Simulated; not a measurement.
The calculation used DFT PBE, scalar-relativistic, plane waves, PAW. All cells share a 420 eV cutoff and Γ-centred k meshes spaced about 0.3 Å⁻¹ or finer (0.25 for metals, 2π included). No spin polarisation in the final relaxations.

These are static total energies at zero pressure. All come from trial cells, and lower structures may exist.

Question: Which of these relaxed structures of As₄Se is the lowest in energy?
A.

```
CELL_PARAMETERS angstrom
3.43399 -1.89367 0.00000
3.43399 1.89367 0.00000
-3.22936 0.00000 8.48051
ATOMIC_POSITIONS crystal
As 0.17033 0.17033 0.78253
As 0.44015 0.44015 0.62075
As 0.55985 0.55985 0.37925
As 0.82967 0.82967 0.21747
Se 0.00000 0.00000 0.00000
```

B.

```
CELL_PARAMETERS angstrom
3.75443 0.00000 0.00000
-1.87721 3.25143 0.00000
0.00000 0.00000 8.92290
ATOMIC_POSITIONS crystal
As 0.33333 0.66667 0.79145
As 0.33333 0.66667 0.36729
As 0.66667 0.33333 0.20855
As 0.66667 0.33333 0.63271
Se 0.00000 0.00000 0.00000
```

C.

```
CELL_PARAMETERS angstrom
1.92843 1.11338 8.16524
-1.92843 1.11338 8.16524
0.00000 -2.22676 8.16524
ATOMIC_POSITIONS crystal
As 0.59491 0.59491 0.59491
As 0.20344 0.20344 0.20344
As 0.40509 0.40509 0.40509
As 0.79656 0.79656 0.79656
Se 0.00000 0.00000 0.00000
```

Answer: A. It has space group C2/m (No. 12); the next, C, with space group R-3m (No. 166), lies 17 meV/atom higher. Counting As atoms around Se (those within 1.25 times the shortest such distance or 1.15 times the sum of covalent radii; a plus sign parts nearer from farther groups; the shortest distance is added where it is long for a bond), the lowest has Se 2+4 and the next has Se 6 from 2.8 Å. The lowest holds As–As nets (shortest 2.57 Å); in the next the shortest As–As distance is 2.64 Å, near bonding range too. Even the lowest lies +0.07 eV/atom against the elements.

Weakly bound directions are ill-defined at this level, which has no dispersion term (P-3m1), and this can change margins and order among such cells. The C2/m cell has imaginary phonons, to 26i cm⁻¹ on its k mesh, which in a cell without a gap can be an artefact. Without a clear test, and held by symmetry: R-3m and P-3m1.

Some types were kept out of the candidates beforehand, so the set may lack a known form.

Time and hardware: 6 of the runs behind this (PBE cell relaxation; inputs of 5 atoms) took 22 s to 3.1 min of wall time each (median 66 s), on one thread of Intel Xeon 6975P-C (Granite Rapids). Launch command: `dft run input.yaml --threads 1 --pin off --max-ram 2560MiB --backend cpu --events-out ev --progress --plain --runs-dir out`. The hosts were shared with other jobs. The program was a development build.
